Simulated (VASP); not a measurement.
# TaS2 in VASP: relaxation of cell and atoms with PBE+D3(BJ)

Aim: the relaxation of cell and atoms of TaS2 with PBE+D3(BJ).

Everything below comes from runs of VASP 6.6.1. Logs are shortened: lines on timing, memory, paths and dates and some standing lists are left out, and cuts for length are marked.

**1. Starting point**

The cell holds a sheet with vacuum, 3 atoms: a = 3.320 Å, b = 3.320 Å, c = 19.120 Å, α = 90.00°, β = 90.00°, γ = 120.00°.

The cell was built by a generator and needn't be a form met in nature.

**2. Relaxation of cell and atoms, PBE+D3(BJ)**

INCAR

```
SYSTEM = TaS2
PREC = Accurate ; ENCUT = 600
EDIFF = 1E-7 ; ISMEAR = 0
SIGMA = 0.08 ; LREAL = .False.
LASPH = .True. ; NELM = 120
ALGO = Normal ; ISIF = 3
LWAVE = .False. ; LCHARG = .False.
GGA = PE ; IVDW = 12
IBRION = 2 ; NSW = 60
EDIFFG = -0.005 ; LATTICE_CONSTRAINTS = .TRUE. .TRUE. .FALSE.
KPAR = 4
```

KPOINTS

```
regular mesh
0
Gamma
  12 12 1
  0 0 0
```

POSCAR

```
TaS2
1.0
    3.3200000000      0.0000000000      0.0000000000
   -1.6600000000      2.8752043400      0.0000000000
    0.0000000000      0.0000000000     19.1200000000
S Ta
2 1
Direct
    0.6666670000      0.3333330000      0.4184100400
    0.6666670000      0.3333330000      0.5815899600
    0.3333330000      0.6666670000      0.5000000000
```

Potentials or basis: VASP PAW PBE potentials, release 64 (S, Ta_pv).

On the command line:

```sh
cat potpaw_PBE.64/S/POTCAR potpaw_PBE.64/Ta_pv/POTCAR > POTCAR
mpirun -np 4 vasp_std > vasp.out
```

OUTCAR:

```text
SYSTEM = TaS2
   PREC = Accurate
   ENCUT = 600
   EDIFF = 1E-7
   ISMEAR = 0
   LREAL = .False.
   LASPH = .True.
   NELM = 120
   ISIF = 3
   GGA = PE
   IVDW = 12
   IBRION = 2
   NSW = 60
   EDIFFG = -0.005
 IVDW          = 12

 ion  position               nearest neighbor table
   1  0.667  0.333  0.418-   3 2.47   3 2.47   3 2.47
   2  0.667  0.333  0.582-   3 2.47   3 2.47   3 2.47
   3  0.333  0.667  0.500-   1 2.47   2 2.47   1 2.47   2 2.47   1 2.47   2 2.47

  LATTYP: Found a hexagonal cell.
 ALAT       =     3.3200000000
 C/A-ratio  =     5.7590361446

  Lattice vectors:

 A1 = (   3.3200000000,   0.0000000000,   0.0000000000)
 A2 = (  -1.6600000000,   2.8752043400,   0.0000000000)
 A3 = (   0.0000000000,   0.0000000000,  19.1200000000)

Analysis of symmetry for initial positions (statically):
=====================================================================
 Subroutine PRICEL returns:
 Original cell was already a primitive cell.

 Routine SETGRP: Setting up the symmetry group for a
 hexagonal supercell.

 Subroutine GETGRP returns: Found 12 space group operations
 (whereof 12 operations were pure point group operations)
 out of a pool of 24 trial point group operations.

The static configuration has the point symmetry D_3h.

Analysis of symmetry for dynamics (positions and initial velocities):
=====================================================================
 Subroutine PRICEL returns:
 Original cell was already a primitive cell.

 Routine SETGRP: Setting up the symmetry group for a
 hexagonal supercell.

 Subroutine GETGRP returns: Found 12 space group operations
 (whereof 12 operations were pure point group operations)
 out of a pool of 24 trial point group operations.

The dynamic configuration has the point symmetry D_3h.

 Subroutine INISYM returns: Found 12 space group operations
 (whereof 12 operations are pure point group operations),
 and found     1 'primitive' translations

----------------------------------------------------------------------------------------

                                     Primitive cell

  volume of cell :     182.5134

  direct lattice vectors                    reciprocal lattice vectors
     3.320000000  0.000000000  0.000000000     0.301204819  0.173900684  0.000000000
    -1.660000000  2.875204340  0.000000000     0.000000000  0.347801367  0.000000000
     0.000000000  0.000000000 19.120000000     0.000000000  0.000000000  0.052301255

  length of vectors
     3.320000000  3.320000000 19.120000000     0.347801367  0.347801367  0.052301255

  position of ions in fractional coordinates (direct lattice)
     0.666667000  0.333333000  0.418410040
     0.666667000  0.333333000  0.581589960
     0.333333000  0.666667000  0.500000000

  ion indices of the primitive-cell ions
   primitive index   ion index
                 1           1
                 2           2
                 3           3

----------------------------------------------------------------------------------------

 KPOINTS: regular mesh

Automatic generation of k-mesh.
 Grid dimensions read from file:
 generate k-points for:   12   12    1

 Generating k-lattice:

  Cartesian coordinates                     Fractional coordinates (reciprocal lattice)
     0.025100402  0.014491724  0.000000000     0.083333333  0.000000000  0.000000000
     0.000000000  0.028983447  0.000000000     0.000000000  0.083333333  0.000000000
     0.000000000  0.000000000  0.052301255     0.000000000  0.000000000  1.000000000

  Length of vectors
     0.028983447  0.028983447  0.052301255

  Shift w.r.t. Gamma in fractional coordinates (k-lattice)
     0.000000000  0.000000000  0.000000000

 Subroutine IBZKPT returns following result:
 ===========================================

 Found     19 irreducible k-points:

 Following reciprocal coordinates:
            Coordinates               Weight
  0.000000  0.000000  0.000000      1.000000
  0.083333  0.000000  0.000000      6.000000
  0.166667  0.000000  0.000000      6.000000
  0.250000  0.000000  0.000000      6.000000
  0.333333  0.000000  0.000000      6.000000
  0.416667  0.000000  0.000000      6.000000
[... 11 lines left out ...]
  0.333333  0.250000  0.000000     12.000000
  0.333333  0.333333  0.000000      2.000000
   k-points           NKPTS =     19   k-points in BZ     NKDIM =     19   number of bands    NBANDS=     15
   number of dos      NEDOS =    301   number of ions     NIONS =      3
   total plane-waves  NPLWV = 125440
   dimension x,y,z NGX =    28 NGY =   28 NGZ =  160
   dimension x,y,z NGXF=    56 NGYF=   56 NGZF=  320
   ions per type =               2   1
   NGX,Y,Z   is equivalent  to a cutoff of  14.02, 14.02, 13.91 a.u.
   NGXF,Y,Z  is equivalent  to a cutoff of  28.04, 28.04, 27.82 a.u.
 SYSTEM =  TaS2
   PREC   = accura    normal or accurate (medium, high low for compatibility)
   ISTART =      0    job   : 0-new  1-cont  2-samecut
   ICHARG =      2    charge: 1-file 2-atom 10-const
   ISPIN  =      1    spin polarized calculation?
   LNONCOLLINEAR =      F non collinear calculations
   LSORBIT =      F    spin-orbit coupling
   LASPH  =      T    aspherical Exc in radial PAW
   ENCUT  =  600.0 eV  44.10 Ry    6.64 a.u.   6.63  6.63 38.19*2*pi/ulx,y,z
   NELM   =    120;   NELMIN=  2; NELMDL= -5     # of ELM steps
   EDIFF  = 0.1E-06   stopping-criterion for ELM
   LREAL  =      F    real-space projection
   EDIFFG = -.5E-02   stopping-criterion for IOM
   NSW    =     60    number of steps for IOM
   IBRION =      2    ionic relax: 0-MD 1-quasi-New 2-CG
   NFREE  =      1    steps in history (QN), initial steepest desc. (CG)
   ISIF   =      3    stress and relaxation
   ISYM   =      2    0-nonsym 1-usesym 2-fastsym
   POTIM  = 0.5000    time-step for ionic-motion
   TEBEG  =    0.0;   TEEND  =   0.0 temperature during run
   PSTRESS=    0.0 pullay stress
   NELECT =      23.0000    total number of electrons
   NUPDOWN=      -1.0000    fix difference up-down
   EMIN   =  10.00;   EMAX   =-10.00  energy-range for DOS
   EFERMI =   0.00;   METHOD = LEGACY
   ISMEAR =     0;   SIGMA  =   0.08  broadening in eV -4-tet -1-fermi 0-gaus
   EFERMI_NEDOS =   21; number of points for ismear=-14 and -15
   IALGO  =     38    algorithm
   IMIX   =      4    mixing-type and parameters
     AMIX     =   0.40;   BMIX     =  1.00
     AMIX_MAG =   1.60;   BMIX_MAG =  1.00
  volume/ion in A,a.u.               =      60.84       410.55
  Fermi-wavevector in a.u.,A,eV,Ry     =   0.820766  1.551022  9.165652  0.673656
  Thomas-Fermi vector in A             =   1.931806
   LORBIT       =      0    0 simple, 1 ext, 2 COOP (PROOUT), +10 PAW based schemes
   GGA     = PE    functional components
   LHFCALC =     F    Hartree Fock is set to
   AEXX    =    0.0000 exact exchange contribution
   IVDW    =    12    specifies the selected vdW correction
   LEPSILON=     F    determine dielectric tensor
   LRPA    =     F    only Hartree local field effects (RPA)
 conjugate gradient relaxation of ions
 non-spin polarized calculation
 Gauss-broadening in eV      SIGMA  =   0.08
  energy-cutoff  :      600.00
  volume of cell :      182.51
 maximum number of plane-waves:      6151
 NGX is ok and might be reduce to    28
   NGX = 13   NGY = 13   NGZ = 77

--------------------------------------- Ionic step        1  -------------------------------------------

 number of electron      22.9999998 magnetization

 Free energy of the ion-electron system (eV)
  ---------------------------------------------------
  ext. energy  EPLUGINS =         0.00000000
  ---------------------------------------------------
  free energy    TOTEN  =       -23.21621367 eV

  energy without entropy =      -23.20926530  energy(sigma->0) =      -23.21273948

------------------------ aborting loop because EDIFF is reached ----------------------------------------

 Edisp (eV)   -0.86337

 E8    (eV) :    -0.3932

  FORCE on cell =-STRESS in cart. coord.  units (eV):
  Direction    XX          YY          ZZ          XY          YZ          ZX
  --------------------------------------------------------------------------------------
  -------------------------------------------------------------------------------------
  Total      -0.16178    -0.16178     0.26023     0.00000     0.00000    -0.00000
  in kB      -1.42015    -1.42015     2.28443     0.00000     0.00000    -0.00000
  external pressure =       -0.19 kB  Pullay stress =        0.00 kB

 VOLUME and BASIS-vectors are now :
 -----------------------------------------------------------------------------
  energy-cutoff  :      600.00
  volume of cell :      182.51
      direct lattice vectors                 reciprocal lattice vectors
     3.320000000  0.000000000  0.000000000     0.301204819  0.173900684  0.000000000
    -1.660000000  2.875204340  0.000000000     0.000000000  0.347801367  0.000000000
     0.000000000  0.000000000 19.120000000     0.000000000  0.000000000  0.052301255
[... 124 lines left out ...]
 POSITION                                       TOTAL-FORCE (eV/Angst)
 -----------------------------------------------------------------------------------
      1.65594      0.95606      7.99066         0.000000      0.000000      0.032449
      1.65594      0.95606     11.12934        -0.000000      0.000000     -0.032449
     -0.00000      1.91212      9.56000         0.000000     -0.000000      0.000000
 -----------------------------------------------------------------------------------
    total drift:                               -0.001268      0.000732      0.000000

  FREE ENERGIE OF THE ION-ELECTRON SYSTEM (eV)
  ---------------------------------------------------
  free  energy   TOTEN  =       -24.0806289801 eV

  energy  without entropy=      -24.0739582090  energy(sigma->0) =      -24.07729359

--------------------------------------- Ionic step        5  -------------------------------------------

 number of electron      22.9999999 magnetization

 Free energy of the ion-electron system (eV)
  ---------------------------------------------------
  ext. energy  EPLUGINS =         0.00000000
  ---------------------------------------------------
  free energy    TOTEN  =       -23.21376754 eV

  energy without entropy =      -23.20707678  energy(sigma->0) =      -23.21042216

 E-fermi :  -2.5153     XC(G=0):  -3.8499

 val. band max:       -2.5666746802   @ k =   0.1667   0.1667   0.0000
 cond. band min:      -2.5082186636   @ k =   0.2500   0.0000   0.0000
 fundamental gap:      0.0584560166
 Fermi energy:        -2.5153194092

 k-point     1 :       0.0000    0.0000    0.0000
  band No.  band energies     occupation
      1     -37.0196      2.00000
      2     -36.8964      2.00000
      3     -36.8964      2.00000
      4     -16.5709      2.00000
      5     -15.0108      2.00000
      6      -8.1435      2.00000
      7      -4.8969      2.00000
      8      -4.8969      2.00000
      9      -4.1051      2.00000
     10      -3.7604      2.00000
     11      -3.7604      2.00000
     12      -1.5347      0.00000
     13       0.8064      0.00000
     14       0.8065      0.00000
     15       0.8749      0.00000
[... 348 lines left out ...]
 POSITION                                       TOTAL-FORCE (eV/Angst)
 -----------------------------------------------------------------------------------
      1.65560      0.95586      7.99233         0.000000      0.000000     -0.001185
      1.65560      0.95586     11.12767         0.000000      0.000000      0.001185
     -0.00000      1.91173      9.56000        -0.000000      0.000000     -0.000000
 -----------------------------------------------------------------------------------
    total drift:                               -0.001267      0.000732      0.000000

  FREE ENERGIE OF THE ION-ELECTRON SYSTEM (eV)
  ---------------------------------------------------
  free  energy   TOTEN  =       -24.0806957542 eV

  energy  without entropy=      -24.0740049979  energy(sigma->0) =      -24.07735038

 reached required accuracy - stopping structural energy minimisation
```

Wall time 2.1 min (4 MPI ranks of Intel Xeon Platinum 8375C at 2.90GHz (Ice Lake), shared host); peak memory 0.41 GiB.

Results:

| Item | Value |
| --- | --- |
| Free energy | -24.0807 eV |
| Relaxed volume | 60.52 Å³/atom |
| Relaxed cell | a = 3.311 Å, b = 3.311 Å, c = 19.120 Å, α = 90.00°, β = 90.00°, γ = 120.00° |
| Space group after relaxing (to 0.05 Å) | P-6m2 (No. 187) |
| Energy gained by relaxing | 0.4 meV/atom |
| Ionic steps | 5 |
| Band gap on the k mesh | none (metal or under the smearing width) |
| Dispersion energy per atom | -0.289 eV |

Step by step:
```
step  energy change (eV)  largest force (eV/Å)  pressure (GPa)  volume (Å³)
   1              0.0000                0.0882           -0.02       182.51
   2             -0.0009                0.0613            0.09       181.56
   3             -0.0009                0.0573            0.10       181.42
   4             -0.0010                0.0324           -0.07       181.62
   5             -0.0011                0.0012            0.00       181.55
```

Final structure:
```yaml
crystal:
  lattice:
    - [3.31121, 0.00000, 0.00000]
    - [-1.65560, 2.86759, 0.00000]
    - [0.00000, 0.00000, 19.12000]
  atoms:
    - { symbol: S, position: [0.66667, 0.33333, 0.41801] }
    - { symbol: S, position: [0.66667, 0.33333, 0.58199] }
    - { symbol: Ta, position: [0.33333, 0.66667, 0.50000] }
```

Levels at points of the mesh, in eV from the Fermi level:
| k point | band 8 | band 9 | band 10 | band 11 | band 12 | band 13 | band 14 | band 15 |
| --- | --- | --- | --- | --- | --- | --- | --- | --- |
| (0.00, 0.00, 0.00) | -2.38 | -1.59 | -1.25 | -1.25 | 0.98 | 3.32 | 3.32 | 3.39 |
| (0.50, 0.00, 0.00) | -3.82 | -2.88 | -1.60 | -1.20 | -0.27 | 3.72 | 4.09 | 4.50 |

Spin-orbit coupling is left out, which matters for the levels of Ta.
